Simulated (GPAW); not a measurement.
# TiSi2: relaxation of cell and atoms with PBE+D3(BJ)+ATM

Crystal: TiSi2.

```
Ti Si
1.0
     4.37464    0.00000    0.00000
    -2.18732    3.78855    0.00000
     0.00000    0.00000    2.56101
Ti Si
1 2
Direct
  0.00000 0.00000 0.00000
  0.33333 0.66667 0.50000
  0.66667 0.33333 0.50000
```

The cell was built by a generator and needn't be a form met in nature.

- Program: GPAW 26.7.0
- Task: relaxation of cell and atoms
- Functional: PBE
- Dispersion: D3(BJ)+ATM
- Potentials or basis: GPAW PAW data sets (gpaw-data 1.2.1)
- Cutoff: 600 eV
- Basis: pw
- k mesh: 6 × 6 × 9
- Occupations: fermi-dirac, width 0.05 eV
- Spin: no spin polarisation
- Maxiter: 150
- Optimizer: BFGS
- Fmax: 0.02 eV/Å
- Max steps: 60
- Convergence: density=1e-05 forces=0.0001

```json
{
  "Relaxed volume": "13.63 Å³/atom",
  "Relaxed cell": "a = 4.301 Å, b = 4.301 Å, c = 2.553 Å, α = 90.00°, β = 90.00°, γ = 120.00°",
  "Space group after relaxing (to 0.05 Å)": "P6/mmm (No. 191)",
  "Energy gained by relaxing": "7.8 meV/atom",
  "Ionic steps": "7",
  "Pressure after relaxing": "-0.1 GPa",
  "Band gap on the k mesh": "none (metal or under the smearing width)",
  "Dispersion energy per atom": "-0.506 eV"
}
```

The path:
```tsv
step	energy change (eV)	largest force (eV/Å)	pressure (GPa)	volume (Å³)
1	0.0000	0.0000	-4.71	42.45
2	-0.0067	0.0000	-4.00	42.19
3	-0.0223	0.0000	0.47	40.77
4	-0.0228	0.0000	0.20	40.84
5	-0.0232	0.0000	-0.09	40.92
6	-0.0236	0.0000	-0.16	40.93
7	-0.0235	0.0000	-0.06	40.90
```

Final structure:
```
CELL_PARAMETERS angstrom
4.30085 0.00000 0.00000
-2.15042 3.72464 0.00000
0.00000 0.00000 2.55329
ATOMIC_POSITIONS crystal
Ti 0.00000 0.00000 0.00000
Si 0.33333 0.66667 0.50000
Si 0.66667 0.33333 0.50000
```

Levels at points of the mesh, in eV from the Fermi level:
```csv
k point,band 8,band 9,band 10,band 11,band 12,band 13
"(0.00, 0.00, 0.00)",-4.96,-1.75,-1.00,-1.00,2.84,2.84
"(0.50, 0.50, 0.00)",-4.24,-0.83,-0.67,2.47,2.62,2.77
```

It took 110 s on 1 thread of Intel(R) Xeon(R) Platinum 8488C (Sapphire Rapids), with other jobs on the host, peak memory 0.24 GiB.

Caveat: the real-space grid changes only in steps as the cell moves; pairwise dispersion overbinds metals, which lowers pressure and volume.
